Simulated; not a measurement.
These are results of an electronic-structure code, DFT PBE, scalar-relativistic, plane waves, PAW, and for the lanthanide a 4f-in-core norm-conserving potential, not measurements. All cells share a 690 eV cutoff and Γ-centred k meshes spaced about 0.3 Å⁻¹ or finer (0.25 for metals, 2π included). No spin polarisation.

Relaxed structures of TbSi3W2, with energies over the first row. Coordination counts Si atoms around Tb and W (those within 1.25 times the shortest such distance or 1.15 times the sum of covalent radii, 1.27 where that leaves under three; a plus sign parts nearer from farther groups).

| # | form | sites | V (Å³/atom) | coordination | ΔE (meV/atom) |
| --- | --- | --- | --- | --- | --- |
| 1 | Cmmm | Tb 2a; Si 4i, 2c; W 4f | 17.1 | Tb 6+4, W 6 | 0 |
| 2 | P6/mmm | Tb 1a; Si 3g; W 2c | 16.9 | Tb 12, W 6 | 46 |

A further structure, relaxed alike:

```cif
data_structure
_symmetry_space_group_name_H-M 'P 1'
_symmetry_Int_Tables_number 1
_cell_length_a 4.2526
_cell_length_b 4.2526
_cell_length_c 6.7378
_cell_angle_alpha 90.000
_cell_angle_beta 90.000
_cell_angle_gamma 120.000
_cell_volume 105.52
loop_
_atom_site_label
_atom_site_type_symbol
_atom_site_fract_x
_atom_site_fract_y
_atom_site_fract_z
_atom_site_occupancy
Tb1 Tb 0.00000 0.00000 0.50000 1
Si1 Si 0.33333 0.66667 0.25394 1
Si2 Si 0.66667 0.33333 0.74606 1
Si3 Si 0.00000 0.00000 0.00000 1
W1 W 0.33333 0.66667 0.87826 1
W2 W 0.66667 0.33333 0.12174 1
```

Question: Where does it fall in the ranking, and at what energy?

Answer: It is the lowest, 21 meV/atom below row 1, with space group P-3m1 (No. 164) and 17.6 Å³/atom. Counting Si atoms around Tb and W, this cell has Tb 6+2, W 7 and row 1 has Tb 6+4, W 6. Tb is surrounded by 6 Si at 2.96 Å, 2 Si at 3.37 Å and 6 W at 3.54 Å; Si on a site of symmetry 3m is surrounded by 4 W at 2.53–2.61 Å, 3 Tb at 2.96 Å and 3 Si at 2.99 Å; Si on a site of symmetry -3m is surrounded by 6 W at 2.59 Å, 6 Si at 2.99 Å and 2 Tb at 3.37 Å; around W lie 7 Si at 2.53–2.61 Å, 3 W at 2.95 Å and 3 Tb at 3.54 Å.

For metals, differences of a few meV/atom aren't resolved. These runs have no spin–orbit coupling, which can matter for W. The further cell has imaginary phonons (to 106i cm⁻¹), so it is a saddle point at this level. A kick in its own cell came back all the same. Other cells relaxed within their symmetry can be saddle points. Some candidate types were left out of the draw beforehand, so a known form may be missing.

The lanthanide is trivalent by construction, without f bands, f moments or other valences.

Wall-clock times, where recorded: PBE cell relaxation (3 runs, 6 atoms), 46 s to 2.5 min each on one thread; PBE phonon run, 13 min on 3 threads. They ran on Arm Neoverse V2. Launch command of the longest: `dft run input.yaml --threads 3 --pin off --max-ram 8448MiB --backend cpu --events-out ev --progress --plain --runs-dir out`. This isn't a like-for-like benchmark. The hosts were shared with other jobs. The program was a development build.
